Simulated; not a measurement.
Computed with DFT PBE, scalar-relativistic, plane waves, PAW. All cells share a 420 eV cutoff and Γ-centred k meshes spaced at most about 0.3 Å⁻¹ (about 0.25 or finer for metals, 2π included). No spin polarisation.

All energies are static (0 K, no zero-point motion).

**Question.** Which of these relaxed structures of B5Ru3 is the lowest in energy?
1.

```cif
data_structure
_symmetry_space_group_name_H-M 'R3m:H'
_symmetry_Int_Tables_number 160
_cell_length_a 2.9077
_cell_length_b 2.9077
_cell_length_c 30.4614
_cell_angle_alpha 90.000
_cell_angle_beta 90.000
_cell_angle_gamma 120.000
_cell_volume 223.04
loop_
_atom_site_label
_atom_site_type_symbol
_atom_site_symmetry_multiplicity
_atom_site_Wyckoff_symbol
_atom_site_fract_x
_atom_site_fract_y
_atom_site_fract_z
_atom_site_occupancy
B1 B 3 a 0.33333 0.66667 0.09458 1
B2 B 3 a 0.00000 0.00000 0.11801 1
B3 B 3 a 0.33333 0.66667 0.33172 1
B4 B 3 a 0.66667 0.33333 0.21570 1
B5 B 3 a 0.33333 0.66667 0.23932 1
Ru1 Ru 3 a 0.66667 0.33333 0.28671 1
Ru2 Ru 3 a 0.00000 0.00000 0.04709 1
Ru3 Ru 3 a 0.33333 0.66667 0.16673 1
```

2.

```cif
data_structure
_symmetry_space_group_name_H-M 'P-6m2'
_symmetry_Int_Tables_number 187
_cell_length_a 2.9229
_cell_length_b 2.9229
_cell_length_c 10.0276
_cell_angle_alpha 90.000
_cell_angle_beta 90.000
_cell_angle_gamma 120.000
_cell_volume 74.19
loop_
_atom_site_label
_atom_site_type_symbol
_atom_site_symmetry_multiplicity
_atom_site_Wyckoff_symbol
_atom_site_fract_x
_atom_site_fract_y
_atom_site_fract_z
_atom_site_occupancy
B1 B 2 g 0.00000 0.00000 0.64260 1
B2 B 2 h 0.33333 0.66667 0.72026 1
B3 B 1 c 0.33333 0.66667 0.00000 1
Ru1 Ru 2 g 0.00000 0.00000 0.14058 1
Ru2 Ru 1 d 0.33333 0.66667 0.50000 1
```

**Answer.** 2. The other, cell 1, lies 55 meV/atom higher. Forms: cell 2 P-6m2; cell 1 R3m. Counting B atoms around Ru (those within 1.25 times the shortest such distance or 1.15 times the sum of covalent radii, 1.27 where that leaves under three; a slash parts the counts of unlike sites): cell 2 has Ru 7/8; cell 1 has Ru 7/8. Cell 2 and cell 1 both hold B–B nets. Both come from invented guesses.

Cells relaxed within their symmetry can be saddle points. Some structure types and database cells were kept out of the candidates from the start, so a known form may be missing.
